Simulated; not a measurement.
Calculated field gradients at the nuclei for V2Se2O9

The cell is a refined structure from the COD, ions relaxed with PBE at fixed cell.

Space group P2_1/c (No. 14); a = 8.0560, b = 10.3650, c = 10.2919 Å, β = 126.84°.

| site | Wyckoff | site symmetry | x | y | z |
| --- | --- | --- | --- | --- | --- |
| V1 | 4e | 1 | 0.1267 | 0.5345 | 0.2784 |
| V5 | 4e | 1 | 0.4777 | 0.6020 | 0.7068 |
| Se9 | 4e | 1 | 0.2563 | 0.8397 | 0.3706 |
| Se13 | 4e | 1 | 0.8189 | 0.6583 | 0.3757 |
| O17 | 4e | 1 | 0.0507 | 0.5943 | 0.1100 |
| O21 | 4e | 1 | 0.2562 | 0.6778 | 0.4248 |
| O25 | 4e | 1 | 0.8629 | 0.5760 | 0.2558 |
| O29 | 4e | 1 | 0.0059 | 0.3632 | 0.2265 |
| O33 | 4e | 1 | 0.3622 | 0.4593 | 0.3477 |
| O37 | 4e | 1 | 0.2737 | 0.4677 | 0.5708 |
| O41 | 4e | 1 | 0.2551 | 0.6833 | 0.7045 |
| O45 | 4e | 1 | 0.5822 | 0.7719 | 0.7244 |
| O49 | 4e | 1 | 0.6003 | 0.5500 | 0.8873 |

One atom of each set is listed.

All values are calculated (DFT, r2SCAN, plane waves and PAW, scalar-relativistic, 500 eV cutoff, Γ-centred 3×2×3 k-points, Fermi–Dirac smearing 0.02 eV), not measured.

Conventions: |V_zz| ≥ |V_yy| ≥ |V_xx|, η = (V_xx − V_yy)/V_zz, C_Q = eQV_zz/h. ν_Q = 3|C_Q|/[2I(2I − 1)].

V-51: I = 7/2, Q = -52.00 mb; 17O: I = 5/2, Q = -25.58 mb. Quadrupole moments are those of Pyykkö's year-2017 table.

| site | atoms | first shell | C_Q (MHz) | η | ν_Q (MHz) |
| --- | --- | --- | --- | --- | --- |
| V1 | 4 | 5 O at 1.58–2.04 Å | 3.10 | 0.20 | 0.221 |
| V5 | 4 | 5 O at 1.59–1.97 Å | 4.26 | 0.58 | 0.304 |
| O17 | 4 | 1 V at 1.58 Å; also 2 Se at 3.24–3.33 Å | -1.62 | 0.62 | 0.244 |
| O21 | 4 | 1 Se at 1.77 Å, 1 V at 1.92 Å, angle 126°; also 1 V at 2.45 Å | -8.18 | 0.36 | 1.23 |
| O25 | 4 | 1 Se at 1.70 Å, 1 V at 2.04 Å, angle 133° | -9.04 | 0.26 | 1.36 |
| O29 | 4 | 1 Se at 1.73 Å, 1 V at 1.94 Å, angle 122° | -8.62 | 0.37 | 1.29 |
| O33 | 4 | 2 V at 1.76–1.80 Å, angle 146° | 3.50 | 0.17 | 0.526 |
| O37 | 4 | 1 Se at 1.75 Å, 1 V at 1.96 Å, angle 130°; also 1 V at 2.58 Å | -8.59 | 0.36 | 1.29 |
| O41 | 4 | 1 Se at 1.72 Å, 1 V at 1.97 Å, angle 118° | -8.50 | 0.13 | 1.28 |
| O45 | 4 | 1 Se at 1.74 Å, 1 V at 1.91 Å, angle 131° | -8.52 | 0.26 | 1.28 |
| O49 | 4 | 1 V at 1.59 Å; also 2 Se at 2.91–2.97 Å | -1.72 | 0.93 | 0.258 |

At O21, O25, O29, O37, O41 and O45 V_zz points along the shorter of its two bonds, to Se (within 7°) in each case.

Se has no stable isotope with a ground-state quadrupole moment in the table, so these sites are left out.

The largest force is 0.8 eV/Å, so the atoms aren't at the calculated equilibrium and relaxing them would move these values. Where η is near 1 the sign of V_zz means little.

Hardware: 4 threads of Arm Neoverse V2 (aarch64; 8 cores open to the job, memory cap 8.0 GiB, no GPU), a shared host with a load of 0.2 a core. Wall time 1.9 min, CPU time 7.4 min, peak memory 6.5 GiB.
